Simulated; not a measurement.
Here is an unrelaxed guess for Mg₃NiSe₄.

```xyz
8
Lattice="4.0955 0.0000 0.0000 -2.0478 3.5468 0.0000 0.0000 0.0000 11.9829" Properties=species:S:1:pos:R:3 pbc="T T T"
Mg    0.0000    0.0000    5.9915
Mg    0.0000    0.0000    2.9957
Mg    0.0000    0.0000    8.9872
Ni    0.0000    0.0000    0.0000
Se    0.0000    2.3646    1.4979
Se    0.0000    2.3646    7.4893
Se    2.0478    1.1823    4.4936
Se    2.0478    1.1823   10.4851
```

All numbers below come from an electronic-structure code, DFT PBE, scalar-relativistic, plane waves, PAW. Settings: cutoff 420 eV, Γ-centred mesh 6×6×2 on the computed 8-atom cell, Gaussian smearing of 0.10 eV; collinear spin from starting moments 0.0 0.0 0.0 2.0 0.0 0.0 0.0 0.0 μB.

The zero of energy is the elements' standard structures at the same level; no fitted shifts are applied.

Task: What does a single point on this coarse mesh give?

Result: The pressure is -4.6 GPa (the mean over three directions, positive in compression), the largest force is 0.85 eV/Å, and the energy is −0.80 eV/atom against the elements. The shortest distance is 2.80 Å.

Task: How much does it gain on relaxing, and where does it end?

Result: Relaxing gains about 0.10 eV/atom in 8 ionic steps and ends at −0.907 eV/atom on the finer mesh. The symmetry stays P-3m1 (No. 164). The volume per atom shrinks by 8.9 %, from 21.8 to 19.8 Å³. The shortest distance goes from 2.80 Å (Mg–Se and Ni–Se) to 2.59 Å (Ni–Se). The ratio c/a of the conventional cell changes by a factor of 1.10. Conventional cell: a = 3.842 Å, c = 12.408 Å. Around Mg on a site of symmetry -3m lie 6 Se at 2.75 Å and 2 Mg at 3.24 Å; Ni is surrounded by 6 Se at 2.59 Å and 2 Mg at 2.96 Å; Se on its first site is surrounded by 3 Ni at 2.59 Å and 3 Mg at 2.75 Å; 2 more sites not described.

The last run used collinear spin, a 12×12×4 mesh (in the run's order of axes) for its 8-atom cell and Gaussian smearing of 0.01 eV. No Hubbard U is applied to the 3d shell of Ni. The reference form of Se is held partly by dispersion forces, which this level lacks. Another magnetic order may lie lower. The relaxation can't lower the symmetry of the start. A structure relaxed within its symmetry needn't be a true minimum.

Wall-clock times with 8 atoms in the input, where recorded: PBE single point, 60 s; PBE cell relaxation (2 runs), 3.6 to 10 min each. They ran on one thread of Intel Xeon at 2.5 GHz (Skylake/Cascade Lake). Launch command: `dft run input.yaml --threads 1 --pin off --max-ram 2560MiB --backend cpu --events-out ev --progress --plain --runs-dir out`. This isn't a like-for-like benchmark. The hosts were shared, and the program was a development build.
